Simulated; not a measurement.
All numbers below come from DFT PBE, scalar-relativistic, plane waves, PAW. All cells share a 420 eV cutoff and Γ-centred k meshes spaced about 0.3 Å⁻¹ or finer (0.25 for metals, 2π included). No spin polarisation in the final relaxations.

These are static total energies at zero pressure. All come from trial cells, and lower structures may exist.

Question: Order these relaxed structures of BeZn2O3 by energy, lowest first, with the energy over the lowest of them.
A.

```cif
data_structure
_symmetry_space_group_name_H-M 'P6_3mc'
_symmetry_Int_Tables_number 186
_cell_length_a 3.0748
_cell_length_b 3.0748
_cell_length_c 15.3970
_cell_angle_alpha 90.000
_cell_angle_beta 90.000
_cell_angle_gamma 120.000
_cell_volume 126.07
loop_
_atom_site_label
_atom_site_type_symbol
_atom_site_symmetry_multiplicity
_atom_site_Wyckoff_symbol
_atom_site_fract_x
_atom_site_fract_y
_atom_site_fract_z
_atom_site_occupancy
Be1 Be 2 b 0.33333 0.66667 0.00419 1
Zn1 Zn 2 b 0.33333 0.66667 0.66110 1
Zn2 Zn 2 b 0.66667 0.33333 0.84278 1
O1 O 2 b 0.33333 0.66667 0.10760 1
O2 O 2 b 0.33333 0.66667 0.78823 1
O3 O 2 b 0.66667 0.33333 0.97110 1
```

B.

```cif
data_structure
_symmetry_space_group_name_H-M 'Cmc2_1'
_symmetry_Int_Tables_number 36
_cell_length_a 9.2863
_cell_length_b 5.3535
_cell_length_c 4.9238
_cell_angle_alpha 90.000
_cell_angle_beta 90.000
_cell_angle_gamma 90.000
_cell_volume 244.78
loop_
_atom_site_label
_atom_site_type_symbol
_atom_site_symmetry_multiplicity
_atom_site_Wyckoff_symbol
_atom_site_fract_x
_atom_site_fract_y
_atom_site_fract_z
_atom_site_occupancy
Be1 Be 4 a 0.00000 0.15543 0.99832 1
Zn1 Zn 8 b 0.65972 0.17551 0.00017 1
O1 O 8 b 0.64640 0.81276 0.09267 1
O2 O 4 a 0.00000 0.87904 0.15679 1
```

C.

```cif
data_structure
_symmetry_space_group_name_H-M 'Imm2'
_symmetry_Int_Tables_number 44
_cell_length_a 3.0247
_cell_length_b 9.2096
_cell_length_c 4.4212
_cell_angle_alpha 90.000
_cell_angle_beta 90.000
_cell_angle_gamma 90.000
_cell_volume 123.16
loop_
_atom_site_label
_atom_site_type_symbol
_atom_site_symmetry_multiplicity
_atom_site_Wyckoff_symbol
_atom_site_fract_x
_atom_site_fract_y
_atom_site_fract_z
_atom_site_occupancy
Be1 Be 2 a 0.00000 0.00000 0.00768 1
Zn1 Zn 4 d 0.50000 0.16161 0.50409 1
O1 O 4 d 0.50000 0.35211 0.71512 1
O2 O 2 b 0.50000 0.00000 0.80391 1
```

Answer: B (0 meV/atom), C (40 meV/atom), A (118 meV/atom). Forms: B Be and Zn ordered on wurtzite sites, Cmc2_1; C Be and Zn ordered on zinc blende sites, Imm2; A Be and Zn ordered on wurtzite sites, P6_3mc. Counting O atoms around Be and Zn (those within 1.25 times the shortest such distance or 1.15 times the sum of covalent radii; a plus sign parts nearer from farther groups): B has Be 4, Zn 4; C has Be 4, Zn 4; A has Be 1+3, Zn 4.

With atoms moved at random, Cmc2_1 and Imm2 came back. Without a clear test, and held by symmetry: P6_3mc. Some types were kept out of the candidates beforehand, so the set may lack a known form.

Cost: 6 of the runs behind this (PBE cell relaxation; inputs of 6 to 12 atoms) took 18 s to 4 min of wall time each (median 77 s), on one thread of Arm Neoverse V2. Launch command: `dft run input.yaml --threads 1 --pin off --max-ram 2560MiB --backend cpu --events-out ev --progress --plain --runs-dir out`. The hosts were shared with other jobs. The program was a development build.
